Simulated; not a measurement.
## A trial form of GdTaO4

The calculation used DFT PBE, scalar-relativistic, plane waves, PAW. Cutoff 420 eV, Gaussian smearing, Γ-centred meshes. Cell and atoms relax first on a coarse mesh, the cell is then made exact in the group found at 0.06 to 0.08 Å, and last on a converged mesh; the steps can't lower the symmetry of their start. Collinear spin, starting moments Gd 7.0 μB.

A trial structure of GdTaO4 was built thus: species swapped into a database cell of HfZrO4 (Cmmm, No. 65), with Ta on the Zr sites and Gd on the Hf sites. Lengths were set from tabulated atomic sizes, so they are only a guess.

```
Gd Ta O
1.0
     3.57788   -3.58543    0.00000
     3.57788    3.58543    0.00000
     0.00000    0.00000    3.36393
Gd Ta O
1 1 4
Direct
  0.50000 0.50000 0.00000
  0.00000 0.00000 0.50000
  0.19715 0.19715 0.00000
  0.30796 0.69204 0.50000
  0.69204 0.30796 0.50000
  0.80285 0.80285 0.00000
```

The zero of energy is the elements' standard structures at the same level (O₂ as a molecule); no fitted shifts are applied.

Task: What does it relax into?

Result: The symmetry stays Cmmm (No. 65). The volume per atom shrinks by 3.3 %, from 14.4 to 13.9 Å³. The shortest distance goes from 2.17 Å (Gd–O) to 1.96 Å (Ta–O). The end is written in a standard setting, so origin, axes and order of atoms can differ from the start's. Conventional cell: a = 7.048 Å, b = 7.278 Å, c = 3.255 Å. Gd is surrounded by 6 O at 2.26–2.36 Å, 2 Gd at 3.26 Å, 4 O at 3.75 Å and 8 Ta at 3.88–3.99 Å; Ta is surrounded by 6 O at 1.96–2.07 Å, 2 Ta at 3.26 Å, 4 O at 3.80 Å, 8 Gd at 3.88–3.99 Å and 4 O at 3.96 Å; O on a site of symmetry m2m is surrounded by 2 Ta at 2.07 Å and 1 Gd at 2.36 Å; O on a site of symmetry 2mm is surrounded by 1 Ta at 1.96 Å and 2 Gd at 2.26 Å.

```
Gd Ta O
1.0
     3.52387   -3.63893    0.00000
     3.52387    3.63893    0.00000
     0.00000    0.00000    3.25517
Gd Ta O
1 1 4
Direct
  0.50000 0.50000 0.00000
  0.00000 0.00000 0.50000
  0.82494 0.17506 0.00000
  0.27775 0.27775 0.50000
  0.72225 0.72225 0.50000
  0.17506 0.82494 0.00000
```

Task: How does it come out in energy, and is it a metal?

Result: The energy over the elements is −3.066 eV/atom. The gap on the 6×6×8 mesh of the 6-atom cell is 2.57 eV, the net moment per atom is 1.17 μB and the moment by site is Gd 6.8 μB.

The last run used collinear spin and Gaussian smearing of 0.02 eV. These runs have no spin–orbit coupling, which can matter for Ta. Kohn–Sham gaps at this level usually fall short of measured ones. The 4f shell of Gd is treated without a Hubbard U, which places its levels poorly. Another magnetic order may lie lower. A structure relaxed within its symmetry needn't be a true minimum. Another cell of the same search, in P2/c, lies 158 meV/atom lower, so this cell isn't the stable form at this level. Site moments count only spheres around the atoms; the net moment includes the space between them.

Timing: 3 of the runs behind this (PBE cell relaxation; inputs of 6 to 12 atoms) took 33 s to 10 min of wall time each, on one thread of Intel Xeon at 2.7 GHz. Launch command: `dft run input.yaml --threads 1 --pin off --max-ram 2560MiB --backend cpu --events-out ev --progress --plain --runs-dir out`. The hosts were shared, and the program was a development build.
